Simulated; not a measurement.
What DFT gives for YB6

```
Y B
1.0
     4.23757    0.00000    0.00000
     0.00000    4.23757    0.00000
     0.00000    0.00000    4.23757
Y B
1 6
Direct
  0.00000 0.00000 0.00000
  0.50000 0.50000 0.20000
  0.50000 0.50000 0.80000
  0.20000 0.50000 0.50000
  0.80000 0.50000 0.50000
  0.50000 0.20000 0.50000
  0.50000 0.80000 0.50000
```

Method: PBE, no spin polarisation; PAW, plane waves to 420 eV, 8×8×8 Γ-centred mesh, fermi-dirac occupations (width 0.1 eV), atoms fixed.

- Charges: Bader charges in e: Y +1.87, B -0.31. In the mean Y gives up most and B takes most.
- Stress: The pressure is -14.5 GPa (compression positive), so with the atoms held at these fractions the cell would first shrink.
- Electronic structure: It is a metal, with about 0.93 states/eV a cell as the mean within 0.25 eV of the Fermi level, mostly Y d (53 %) and B p (41 %).
- Formation energy: -0.35 eV an atom against the elements' usual phases (free molecules for gases, crystals otherwise, with no correction for O₂ or N₂), so it is bound against them; other compounds may still compete. Relaxing would lower it.
- Forces: The largest is on B4 (and as large on other atoms): 0.09 eV/Å, components (0.09, 0.00, 0.00). It makes 180° with the line to a nearest neighbour, B5 at 1.70 Å, pointing away from it.

Origin: a known structure type with other elements, at an estimated volume, so it need not be a known compound.

Timing: the run behind this (7 atoms in its input) took 58 s of wall time on one thread (processor not recorded). The program was a development build.
